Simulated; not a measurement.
# SrMnO$_{3}$: reading a single point

```
Mn O Sr
1.0
     3.87745    0.00000    0.00000
     0.00000    3.87745    0.00000
     0.00000    0.00000    3.87745
Mn O Sr
1 3 1
Direct
  0.00000 0.00000 0.00000
  0.50000 0.00000 0.00000
  0.00000 0.50000 0.00000
  0.00000 0.00000 0.50000
  0.50000 0.50000 0.50000
```

Method: PBE, with U_eff = 4.65 eV on Mn d (all-electron-ortho-atomic projectors), collinear spin; PAW, plane waves to 420 eV, 6×6×6 Γ-centred mesh, fermi-dirac occupations (width 0.1 eV), atoms fixed.

Magnetic state (reached from a saved solution, and it need not be the lowest): Mn1 up.

(1) Is the cell too large or too small?

(2) Give the Bader charges.

(3) How large are the moments?

(4) Metal or insulator?

Origin: a known structure type with other elements, at an estimated volume, so it need not be a known compound. Caveats: another magnetic order, which this cell may not hold, can open a gap.

Results:

(1) The pressure is 2.5 GPa (compression positive), so with the atoms held at these fractions the cell would first expand.

(2) Bader charges in e: Sr +1.59, Mn +1.89, O -1.16. In the mean Mn gives up most and O takes most.

(3) Mn1 +3.42 μB of spin moment in Bader basins; net size 3.23 μB a cell.

(4) It is a metal, with about 2.2 states/eV a cell as the mean within 0.25 eV of the Fermi level, mostly O p (87 %).

The run behind this (5 atoms in its input) took 43 s on one thread (processor not recorded). The program was a development build.
